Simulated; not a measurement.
**Cd2SeS and its competing phases**

Theory: DFT PBE, scalar-relativistic, plane waves, PAW. Settings: cutoff 420 eV, Γ-centred meshes spaced at most about 0.3 Å⁻¹ (2π included), Gaussian smearing. No spin polarisation.

The zero of energy is the elements' standard structures at the same level; no fitted shifts are applied.

Temperature and zero-point effects are left out. Weakly bound directions are ill-defined at this level, which has no dispersion term (Cd2SeS R3m). The reference forms of S and Se are held partly by dispersion forces, which this level lacks.

The competitors are the elements and 6 reference phases of this chemical system (from databases or known types: Cd2S, Cd2SeS, CdS, CdS2, CdSe, CdSe2), relaxed at the same level; other known phases may be missing.

The candidate was reached from: random cell.

Space group R3m:H (No. 160). a = 4.329 Å, b = 4.329 Å, c = 24.918 Å, α = 90.00°, β = 90.00°, γ = 120.00°
```json
{"atom": "Cd", "site": "3a", "symmetry": "3m", "x": "0.0000", "y": "0.0000", "z": "0.1066"}
{"atom": "Cd", "site": "3a", "symmetry": "3m", "x": "0.3333", "y": "0.6667", "z": "0.0054"}
{"atom": "Se", "site": "3a", "symmetry": "3m", "x": "0.3333", "y": "0.6667", "z": "0.1318"}
{"atom": "S", "site": "3a", "symmetry": "3m", "x": "0.3333", "y": "0.6667", "z": "0.3215"}
```

The lowest competing mixture at this composition:

```json
{"phase": "CdS", "space group": "P6_3mc (No. 186)", "source": "COD", "share of atoms": "0.5000", "ΔE_f (eV/atom)": "-0.660"}
{"phase": "CdSe", "space group": "F-43m (No. 216)", "source": "Materials Project", "share of atoms": "0.5000", "ΔE_f (eV/atom)": "-0.633"}
```

Question: What are the hull's energy here, the candidate's formation energy and its margin?

Answer: The hull lies at -0.647 eV/atom, the weighted sum of the last column. The candidate has -0.422 eV/atom, which is 0.23 eV/atom above it (0.22 eV/atom from unrounded values). The candidate matches no cell in the subsets of the Crystallography Open Database and the Materials Project at hand. A phase this far over the hull is unlikely to be made.
